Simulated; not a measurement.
Relaxing an invented Cd4Se structure

These are results of DFT PBE, scalar-relativistic, plane waves, PAW, not measurements. Cutoff 420 eV, Gaussian smearing, Γ-centred meshes. Cell and atoms relax first on a coarse mesh, the cell is then made exact in the group found at 0.06 to 0.08 Å, and last on a converged mesh; the steps can't lower the symmetry of their start. No spin polarisation.

The guess for Cd4Se was proposed by analogy with related compounds (P-4m2, No. 115). Its size is a guess.

```cif
data_structure
_symmetry_space_group_name_H-M 'P 1'
_symmetry_Int_Tables_number 1
_cell_length_a 4.4000
_cell_length_b 4.4000
_cell_length_c 6.5000
_cell_angle_alpha 90.000
_cell_angle_beta 90.000
_cell_angle_gamma 90.000
_cell_volume 125.84
loop_
_atom_site_label
_atom_site_type_symbol
_atom_site_fract_x
_atom_site_fract_y
_atom_site_fract_z
_atom_site_occupancy
Cd1 Cd 0.50000 0.00000 0.76000 1
Cd2 Cd 0.00000 0.50000 0.24000 1
Cd3 Cd 0.00000 0.00000 0.50000 1
Cd4 Cd 0.50000 0.50000 0.50000 1
Se1 Se 0.00000 0.00000 0.00000 1
```

Energies over the elements count from the elements' standard structures at the same level, with no fitted energy shifts.

Question: Describe the relaxed structure.

Answer: The symmetry stays P-4m2 (No. 115). The volume per atom grows by 12.0 %, from 25.2 to 28.2 Å³. The shortest distance goes from 2.70 Å (Cd–Se) to 2.71 Å (Cd–Se). The ratio c/a of the conventional cell changes by a factor of 1.25. Conventional cell: a = 4.240 Å, c = 7.845 Å. Cd on a site of symmetry 2mm is surrounded by 2 Se at 2.71 Å and 4 Cd at 3.08 Å; Cd on a site of symmetry -4m2 has 8 Cd at 3.00–3.08 Å; around Cd on a second site of symmetry -4m2 lie 8 Cd at 3.00–3.08 Å; Se is surrounded by 4 Cd at 2.71 Å.

```cif
data_structure
_symmetry_space_group_name_H-M 'P-4m2'
_symmetry_Int_Tables_number 115
_cell_length_a 4.2395
_cell_length_b 4.2395
_cell_length_c 7.8446
_cell_angle_alpha 90.000
_cell_angle_beta 90.000
_cell_angle_gamma 90.000
_cell_volume 141.00
loop_
_atom_site_label
_atom_site_type_symbol
_atom_site_symmetry_multiplicity
_atom_site_Wyckoff_symbol
_atom_site_fract_x
_atom_site_fract_y
_atom_site_fract_z
_atom_site_occupancy
Cd1 Cd 2 g 0.50000 0.00000 0.78398 1
Cd2 Cd 1 d 0.00000 0.00000 0.50000 1
Cd3 Cd 1 c 0.50000 0.50000 0.50000 1
Se1 Se 1 a 0.00000 0.00000 0.00000 1
```

Question: How does it come out in energy, and is it a metal?

Answer: The formation energy is −0.11 eV/atom and the gap on the 8×8×4 mesh of the 5-atom cell is 0 eV (a metal).

Whether it is stable depends on the other phases of the system, which aren't compared here.

The last run used Gaussian smearing of 0.10 eV. The reference form of Se is held partly by dispersion forces, which this level lacks. A structure relaxed within its symmetry needn't be a true minimum.

Of two of the runs behind this (PBE cell relaxation; inputs of 5 atoms), the shorter took 69 s of wall time and the longer 3.7 min, on one thread of Arm Neoverse V1. Launch command: `dft run input.yaml --threads 1 --pin off --max-ram 2560MiB --backend cpu --events-out ev --progress --plain --runs-dir out`. The hosts were shared, and the program was a development build.
